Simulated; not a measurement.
Theory: DFT PBE, scalar-relativistic, plane waves, PAW. All cells share a 420 eV cutoff and Γ-centred k meshes spaced at most about 0.3 Å⁻¹ (about 0.25 or finer for metals, 2π included). No spin polarisation in the final relaxations.

All energies are static (0 K, no zero-point motion). All come from trial cells, and lower structures may exist.

Task: Order these relaxed structures of NbMo2S6 by energy, lowest first, with the energy over the lowest of them.
A.

```
CELL_PARAMETERS angstrom
5.62565 0.00000 0.00000
-2.81283 4.87196 0.00000
0.00000 0.00000 6.95613
ATOMIC_POSITIONS crystal
Nb 0.00000 0.00000 0.00000
Mo 0.66667 0.33333 0.00000
Mo 0.33333 0.66667 0.00000
S 0.66370 0.66370 0.22621
S 0.33630 0.00000 0.22621
S 0.00000 0.33630 0.22621
S 0.00000 0.66370 0.77379
S 0.66370 0.00000 0.77379
S 0.33630 0.33630 0.77379
```

B.

```
CELL_PARAMETERS angstrom
3.23957 0.00000 0.00000
-1.61979 2.80555 0.00000
0.00000 0.00000 27.91967
ATOMIC_POSITIONS crystal
Nb 0.66667 0.33333 0.00000
Mo 0.33333 0.66667 0.75322
Mo 0.33333 0.66667 0.24678
S 0.33333 0.66667 0.05726
S 0.66667 0.33333 0.80852
S 0.66667 0.33333 0.30212
S 0.33333 0.66667 0.94274
S 0.66667 0.33333 0.69788
S 0.66667 0.33333 0.19148
```

C.

```
CELL_PARAMETERS angstrom
3.27250 0.00000 0.00000
-1.63625 2.83407 0.00000
0.00000 0.00000 19.84601
ATOMIC_POSITIONS crystal
Nb 0.00000 0.00000 0.50000
Mo 0.00000 0.00000 0.83495
Mo 0.00000 0.00000 0.16505
S 0.33333 0.66667 0.91261
S 0.33333 0.66667 0.24268
S 0.33333 0.66667 0.57997
S 0.66667 0.33333 0.08739
S 0.66667 0.33333 0.42003
S 0.66667 0.33333 0.75732
```

Result: B (0 meV/atom), A (176 meV/atom), C (194 meV/atom). Forms: B P-6m2; A P-31m; C P-3m1. Counting S atoms around Mo and Nb (those within 1.25 times the shortest such distance or 1.15 times the sum of covalent radii): B has Nb 6, Mo 6; A has Nb 6, Mo 6; C has Nb 6, Mo 6.

No dispersion correction is applied, so the spacing and binding between layers, chains or molecules are poorly described (P-6m2, P-31m, P-3m1), and this can change margins and order among such cells. In P-6m2, P-31m, P-3m1 an odd number of electrons in the primitive cell allows no gap without spin; a larger cell or a magnetic state could open one. Cells relaxed within their symmetry can be saddle points. Some structure types and database cells were kept out of the candidates from the start, so a known form may be missing.

Cost: 3 of the runs behind this (PBE cell relaxation; inputs of 9 atoms) took 2.4 to 7 min of wall time each, on one thread of Arm Neoverse V1. Launch command: `dft run input.yaml --threads 1 --pin off --max-ram 2560MiB --backend cpu --events-out ev --progress --plain --runs-dir out`. The hosts were shared with other jobs. The program was a development build.
